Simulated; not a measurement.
# CuRh₅: which arrangement of Cu and Rh?

The calculation used an electronic-structure code, DFT PBE, scalar-relativistic, plane waves, PAW. Settings: cutoff 420 eV, Γ-centred meshes spaced at most about 0.3 Å⁻¹, and about 0.25 Å⁻¹ or finer for metals (2π included), Gaussian smearing. No spin polarisation.

Temperature and zero-point effects are left out. Each row is a relaxed arrangement of Cu and Rh on shared sites of the fcc type. The column n gives the unlike atoms among the 12 nearest shared sites, averaged over those sites; energies count from the lowest row.

```tsv
row	space group	source	atoms	n (of 12)	V (Å³/atom)	gap on mesh (eV)	ΔE (meV/atom)
1	P-3m1 (No. 164)	invented	12	1.00	13.78	0	0.0
2	P-3m1 (No. 164)	invented	6	2.00	13.79	0	8.7
3	P4/mmm (No. 123)	invented	6	2.67	13.76	0	?
4	C2/m (No. 12)	invented	6	4.00	13.79	0	37.3
```

The cell of row 3:

```
Cu Rh
1.0
     2.71172    0.00000    0.00000
     0.00000    2.71172    0.00000
     0.00000    0.00000   11.22938
Cu Rh
1 5
Direct
  0.00000 0.00000 0.00000
  0.50000 0.50000 0.83731
  0.00000 0.00000 0.67113
  0.50000 0.50000 0.16269
  0.00000 0.00000 0.32887
  0.50000 0.50000 0.50000
```

Question: Take rows 1 and 4 to fix a model with nearest pairs alone, and estimate the missing value.

Answer: The slope is (37.3 − 0.0)/(4.00 − 1.00) = 12.4 meV/atom for each unlike neighbour. At n = 2.67 that gives 0.0 + (12.4) × (2.67 − 1.00) = 20.7 meV/atom. The computed value is 21.3 meV/atom, so the model is off by -0.6. For this one row the model comes near; strain from unlike sizes and farther pairs are left out.

For metals, differences of a few meV/atom aren't resolved. The best arrangement computed on the hcp type lies 43 meV/atom higher than the lowest row. Only small cells were tried; in real samples the shared sites are often disordered. Some candidate types were left out of the draw beforehand, so a known form may be missing.
